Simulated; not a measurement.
# Relaxing iridium (diamond)

All numbers below come from DFT, PBE, plane waves (420 eV) with PAW, scalar-relativistic.

k-point mesh 10×10×10, Fermi-Dirac smearing 0.05 eV, starting moments 1.00 ×2 μB. Cell and atoms relax.

Starting structure:

```cif
data_structure
_symmetry_space_group_name_H-M 'P 1'
_symmetry_Int_Tables_number 1
_cell_length_a 3.7804
_cell_length_b 3.7804
_cell_length_c 3.7804
_cell_angle_alpha 60.000
_cell_angle_beta 60.000
_cell_angle_gamma 60.000
_cell_volume 38.20
loop_
_atom_site_label
_atom_site_type_symbol
_atom_site_fract_x
_atom_site_fract_y
_atom_site_fract_z
_atom_site_occupancy
Ir1 Ir 0.12500 0.12500 0.12500 1
Ir2 Ir 0.87500 0.87500 0.87500 1
```

Problem. What cell does the relaxation end in?

Solution. Fd-3m with a = 5.569 Å; 21.59 Å³ per atom against 19.10 at the start (13.0 %).

Problem. How much energy does the relaxation gain?

Solution. 210.1 meV per atom.

Path of the relaxation (the plane waves are chosen anew near the end, which can shift the energy a little):

```csv
step,E − E(final) (meV/atom),V (Å³/atom),P (GPa),max force (eV/Å)
0,210.06,19.101,30.51,0.000
1,7.22,22.091,-4.00,0.000
2,1.03,21.697,-0.89,0.000
3,0.70,21.588,0.04,0.000
4,0.00,21.588,0.04,0.000
```

Problem. Which magnetic state does it end in?

Solution. non-magnetic.

Timing: a run of the PBE relaxation behind this (2 atoms in its input) took 9.2 s (wall time) on 2 threads of Arm Neoverse V2, with a peak memory of 0.35 GiB. Command: `dft run input.yaml --threads 2 --pin off --max-ram 6144MiB --backend cpu --events-out ev --progress --plain --runs-dir out`. The host was shared with other jobs. The program was a development build.
